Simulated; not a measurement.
Method: DFT PBE, scalar-relativistic, plane waves, PAW. Cutoff 420 eV, Γ-centred meshes of about 0.25 Å⁻¹ or finer for metals and 0.3 Å⁻¹ for insulators (2π included), Gaussian smearing. No spin polarisation.

Relaxed structures of NaCa₄Lu₃, with energies over the first row. Coordination counts all near atoms (those within 1.25 times the shortest distance at each site; a plus sign parts nearer from farther groups; a slash parts the counts of unlike sites).

| # | form | sites | V (Å³/atom) | coordination | ΔE (meV/atom) |
| --- | --- | --- | --- | --- | --- |
| 1 | R-3m | Na 3a; Ca 9d, 3b; Lu 9e | 35.6 | Na 12, Ca 12, Lu 12 | 0 |
| 2 | I4/mmm | Na 2a; Ca 8g; Lu 4e, 2b | 35.2 | Na 8+6, Ca 14, Lu 10+4/14 | 1 |
| 3 | Im-3m | Na 2a; Ca 8c; Lu 6b | 34.9 | Na 8+6, Ca 8+6, Lu 8+6 | 11 |

A further structure, relaxed alike:

```yaml
crystal:
  lattice:
    - [3.60685, 0.00000, 0.00000]
    - [0.00000, 3.60685, 0.00000]
    - [0.00000, 0.00000, 22.00249]
  atoms:
    - { symbol: Na, position: [0.50000, 0.50000, 0.00000] }
    - { symbol: Ca, position: [0.00000, 0.00000, 0.86590] }
    - { symbol: Ca, position: [0.00000, 0.00000, 0.13410] }
    - { symbol: Ca, position: [0.00000, 0.00000, 0.37727] }
    - { symbol: Ca, position: [0.00000, 0.00000, 0.62273] }
    - { symbol: Lu, position: [0.50000, 0.50000, 0.25417] }
    - { symbol: Lu, position: [0.50000, 0.50000, 0.50000] }
    - { symbol: Lu, position: [0.50000, 0.50000, 0.74583] }
```

Question: Where does it fall in the ranking, and at what energy?

Answer: It is the lowest, 61 meV/atom below row 1, with space group P4/mmm (No. 123) and 35.8 Å³/atom. Counting all near atoms, this cell and row 1 both have Na 12, Ca 12, Lu 12. Na is surrounded by 4 Na at 3.61 Å and 8 Ca at 3.90 Å; Ca on its first site is surrounded by 4 Ca at 3.61 Å, 4 Lu at 3.67 Å and 4 Na at 3.90 Å; Ca on its second site is surrounded by 4 Ca at 3.61 Å and 8 Lu at 3.71–3.72 Å; Lu on a site of symmetry 4mm has 4 Lu at 3.61 Å and 8 Ca at 3.67–3.72 Å; 1 more site not described.

Even the lowest cell shown lies +0.17 eV/atom against the elements' standard structures at this level. For metals, differences of a few meV/atom aren't resolved. A magnetic state wasn't ruled out in cells without spin, among them P4/mmm, R-3m, I4/mmm, Im-3m. With atoms moved at random, the further cell came back. Row 1, row 2 and row 3 had no clear such test and can be saddle points. Some structure types and database cells were kept out of the candidates from the start, so a known form may be missing.

Wall times, where recorded: PBE cell relaxation (4 runs, 8 atoms), 78 s to 18 min each on one thread; PBE phonon run, 9.6 min on 3 threads. They ran on Arm Neoverse V2. Launch command of the longest: `dft run input.yaml --threads 1 --pin off --max-ram 2560MiB --backend cpu --events-out ev --progress --plain --runs-dir out`. This isn't a like-for-like benchmark. The hosts were shared with other jobs. The program was a development build.
